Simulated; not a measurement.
This trial cell of Zn₂CdSe₃ was written down by chemical analogy (I-4m2, No. 119). Its size is a guess.

```cif
data_structure
_symmetry_space_group_name_H-M 'I-4m2'
_symmetry_Int_Tables_number 119
_cell_length_a 4.1000
_cell_length_b 4.1000
_cell_length_c 17.4000
_cell_angle_alpha 90.000
_cell_angle_beta 90.000
_cell_angle_gamma 90.000
_cell_volume 292.49
loop_
_atom_site_label
_atom_site_type_symbol
_atom_site_symmetry_multiplicity
_atom_site_Wyckoff_symbol
_atom_site_fract_x
_atom_site_fract_y
_atom_site_fract_z
_atom_site_occupancy
Zn1 Zn 4 e 0.50000 0.50000 0.16670 1
Cd1 Cd 2 a 0.00000 0.00000 0.00000 1
Se1 Se 2 c 0.00000 0.50000 0.25000 1
Se2 Se 4 f 0.50000 0.00000 0.08333 1
```

Method: DFT PBE, scalar-relativistic, plane waves, PAW. Cutoff 420 eV, Gaussian smearing, Γ-centred meshes. Cell and atoms relax first on a coarse mesh, the cell is then made exact in the group found at 0.06 to 0.08 Å, and last on a converged mesh; the steps can't lower the symmetry of their start. No spin polarisation.

A guess keeps its type if space group and coordination stay and the shape of the cell changes little (axis ratios within about 15 %, angles within 6°); the volume may change.

Question: Does it keep its structure type, or change into something else?

Answer: It keeps its type. The symmetry stays I-4m2 (No. 119). The volume per atom grows by 4.5 %, from 24.4 to 25.5 Å³. The shortest distance goes from 2.51 Å (Cd–Se and Zn–Se) to 2.49 Å (Zn–Se). The ratio c/a of the conventional cell changes by a factor of 1.01. Counting neighbours within 15 % of an atom's shortest distance, the start has Cd 4, Se 4, Zn 4 and the end Cd 4, Se 4, Zn 4.

Formation energies are uncorrected and refer to the elements' standard structures at the same level.

Question: At what energy does it end?

Answer: −0.675 eV/atom. Whether it is stable depends on the other phases of the system, which aren't compared here.

The last run used a 10×10×10 mesh for its 6-atom cell and Gaussian smearing of 0.02 eV. The reference form of Se is held partly by dispersion forces, which this level lacks. Symmetry constrained the relaxation, so the result can be a saddle point.

Cost: of two of the runs behind this (PBE cell relaxation; inputs of 6 atoms), the shorter took 98 s of wall time and the longer 11 min, on one thread of Intel Xeon at 2.5 GHz (Skylake/Cascade Lake). Launch command: `dft run input.yaml --threads 1 --pin off --max-ram 2560MiB --backend cpu --events-out ev --progress --plain --runs-dir out`. The hosts were shared, and the program was a development build.
